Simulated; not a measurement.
Computed with DFT PBE, scalar-relativistic, plane waves, PAW. The screen uses 420 eV, coarse Γ-centred meshes (up to 0.6 Å⁻¹ on the start cell), Gaussian smearing of 0.2 eV, tolerances of 0.08 eV/Å and 0.8 GPa and 16 steps at most, with the symmetry of each start kept. No spin polarisation. Energies are free energies per atom, good to about 0.1 eV/atom between metallic cells, end volumes are rough, and groups of ends are read at 0.1 Å.

Two trial cells of TaBi2O2, not yet relaxed:

A.

Space group P-3m1 (No. 164). a = 3.300 Å, b = 3.300 Å, c = 9.800 Å, α = 90.00°, β = 90.00°, γ = 120.00°
```csv
atom,site,symmetry,x,y,z
Ta,1a,-3m.,0.0000,0.0000,0.0000
Bi,2d,3m.,0.6667,0.3333,0.3500
O,2d,3m.,0.3333,0.6667,0.1000
```

B.

Space group P4_2/mnm (No. 136). a = 5.019 Å, b = 5.019 Å, c = 9.393 Å, α = 90.00°, β = 90.00°, γ = 90.00°
```tsv
atom	site	symmetry	x	y	z
Ta	2b	m.mm	0.0000	0.0000	0.5000
Bi	4e	2.mm	0.0000	0.0000	0.1802
O	4g	m.2m	0.7558	0.2442	0.0000
```

Question: Does the order of the two change on relaxation?

Answer: As given, A is lower by 0.66 eV/atom. Relaxed, A is lower by 0.69 eV/atom, so the order holds. A goes from P-3m1 at 18.5 Å³/atom to P-3m1 at 21.4 Å³/atom and gains 0.11 eV/atom. B goes from P4_2/mnm at 23.7 Å³/atom to P4_2/mnm at 22.7 Å³/atom and gains 0.09 eV/atom. The closest pair in A goes from Ta–O at 2.14 Å to Ta–O at 2.10 Å. The closest pair in B goes from Ta–O at 1.82 Å to Ta–O at 1.88 Å. At the end: counting O atoms around Bi and Ta (those within 1.25 times the shortest such distance or 1.15 times the sum of covalent radii; the shortest distance is added where it is long for a bond), A has Ta 6, Bi 3 from 3.8 Å and B has Ta 2, Bi 2.

No dispersion correction is applied, so the spacing and binding between layers, chains or molecules are poorly described (P-3m1), and this can change margins and order among such cells. Spin–orbit coupling, which can matter for Bi and Ta, is left out.

Run times: of two of the runs behind this (PBE cell relaxation; inputs of 5 to 10 atoms), the shorter needed 56 s of wall time and the longer 97 s, on one thread of Intel Xeon at 2.5 GHz (Skylake/Cascade Lake). Launch command: `dft run input.yaml --threads 1 --pin off --max-ram 2560MiB --backend cpu --events-out ev --progress --plain --runs-dir out`. The hosts were shared, so the times are rough. The program was a development build.
